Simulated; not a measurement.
LaMgSi: reading a single point

```yaml
crystal:
  lattice:
    - [3.65283, 6.27786, -0.01453]
    - [-3.63960, 6.27022, 0.04344]
    - [-0.03513, 0.01011, 4.40622]
  atoms:
    - { symbol: Si, position: [0.66311, 0.65352, 0.48251] }
    - { symbol: Si, position: [0.34886, 0.31766, 0.53323] }
    - { symbol: Mg, position: [0.75851, 0.24696, 0.49135] }
    - { symbol: Mg, position: [0.24889, 0.99145, 0.49437] }
    - { symbol: Mg, position: [0.00152, 0.74938, 0.49769] }
    - { symbol: Si, position: [0.99714, 0.00311, 0.99534] }
    - { symbol: La, position: [0.42153, 0.58161, 0.01696] }
    - { symbol: La, position: [0.57867, 0.99598, 0.00380] }
    - { symbol: La, position: [0.99360, 0.44756, 0.99550] }
```

The numbers come from plane-wave PAW DFT: r2SCAN, no spin polarisation, 500 eV, 3×3×4 (shifted by 0.5, 0, 0 steps) k points, fermi-dirac occupations (width 0.017 eV). Nothing was relaxed.

Task: What does the stress say?

Result: The pressure is 6.2 GPa (compression positive), so with the atoms held at these fractions the cell would first expand; the forces are large, so a full relaxation may end otherwise. The principal stresses 5.0, 6.3, 7.4 GPa differ, so its shape would change too.

Task: Describe some of the short contacts.

Result: Si–Mg at 2.67 Å: least valence density 0.20 e/Å³ and ELF 0.15 there. Mg–Mg at 3.07 Å: least valence density 0.11 e/Å³ and ELF 0.24 there. Mg–La at 3.10 Å: least valence density 0.11 e/Å³ and ELF 0.13 there. Si–La at 2.91 Å is left out, since its least density falls inside a PAW sphere. Both are smooth PAW fields, read partly inside the augmentation spheres.

Task: Metal or insulator?

Result: It is a metal, with about 7 states/eV a cell as the mean within 0.25 eV of the Fermi level, mostly La d (61 %) and Si p (12 %).

Task: Is it stable against the elements?

Result: -0.44 eV an atom against the elements' usual phases (free molecules for gases, crystals otherwise, with no correction for O₂ or N₂), so it is bound against them; other compounds may still compete. Relaxing would lower it.

Task: Where is the largest force?

Result: The largest is on La9: 1.44 eV/Å, components (1.04, -0.98, 0.14). It makes 103° with the line to a nearest neighbour, Si1 at 3.03 Å.

Origin: a known structure type with other elements, at an estimated volume, so it need not be a known compound. Caveats: the k mesh is coarse if the cell is a metal; f levels without a U or exact exchange are poorly placed.

Time and hardware: the run behind this (9 atoms in its input) took 1.9 min on one thread (processor not recorded). The program was a development build.
